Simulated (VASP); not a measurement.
A run of VASP 6.6.1:

Contents of INCAR:

```
SYSTEM = Al27O
PREC     = Accurate       ! precision mode
ENCUT    = 520            ! plane-wave cutoff, eV
EDIFF    = 1E-6           ! SCF threshold, eV
ISMEAR   = -1             ! smearing method
SIGMA    = 0.1            ! smearing width, eV
LREAL    = Auto         
LASPH    = .True.         ! aspherical terms in the spheres
NELM     = 80             ! most SCF steps
ALGO     = Fast           ! electronic algorithm
ISIF     = 2              ! what is computed and relaxed
LWAVE    = .False.        ! write WAVECAR
LCHARG   = .False.        ! write CHGCAR
GGA      = PE             ! functional
NBANDS   = 64             ! bands
```

File KPOINTS:

```
Automatic mesh
0
Gamma
  1 1 1
  0 0 0
```

POSCAR

```
Al27O
1.0
    8.5913470000      0.0000000000      0.0000000000
    0.0000000000      8.5913470000      0.0000000000
    0.0000000000      0.0000000000     17.0500000000
Al O
27 1
Direct
    0.0000000000      0.0000000000      0.0586510264
    0.3333353897      0.0000000000      0.0586510264
    0.6666707793      0.0000000000      0.0586510264
    0.0000000000      0.3333353897      0.0586510264
    0.3333353897      0.3333353897      0.0586510264
    0.6666707793      0.3333353897      0.0586510264
    0.0000000000      0.6666707793      0.0586510264
    0.3333353897      0.6666707793      0.0586510264
    0.6666707793      0.6666707793      0.0586510264
    0.1681342867      0.1699733464      0.1566744868
    0.4912035330      0.1554587424      0.1526920821
    0.8356431186      0.1950101655      0.1654545455
    0.1427133603      0.4895856261      0.2027038123
    0.4623954777      0.5445362642      0.1591319648
    0.8013993615      0.5362721352      0.1723812317
    0.1788776545      0.8429411593      0.1606041056
    0.5215945765      0.8468287918      0.1791260997
    0.8441516796      0.8639273911      0.1602404692
   -0.0296344683      0.0531348577      0.3212023460
    0.2475048441     -0.1177696582      0.3714956012
    0.5260409107      0.0130014537      0.3217302053
    0.1161633909      0.2866837994      0.3799941349
    0.3613053925      0.3349300174      0.2762287390
    0.6877501281      0.3929418751      0.2973724340
    0.0061689977      0.7257651216      0.2816246334
    0.4059200496      0.6278642918      0.3643988270
    0.6929064790      0.7439811243      0.3130791789
    0.5433839420      0.2463525219      0.3017947214
```

Potentials or basis: VASP PAW PBE potentials, release 64 (Al, O).

Command:

```console
$ cat potpaw_PBE.64/Al/POTCAR potpaw_PBE.64/O/POTCAR > POTCAR
$ mpirun -np 1 vasp_gam > vasp.out
```

Hardware: 1 thread of AMD EPYC 7R13 Processor (Zen 3) (shared host).

Problem. How long does it take, and how much memory?

Solution. Run time: 2.6 min on 1 thread of AMD EPYC 7R13 Processor (Zen 3), with other jobs on the host, peak memory 0.93 GiB. Counts: scf iterations 23, k points 1.
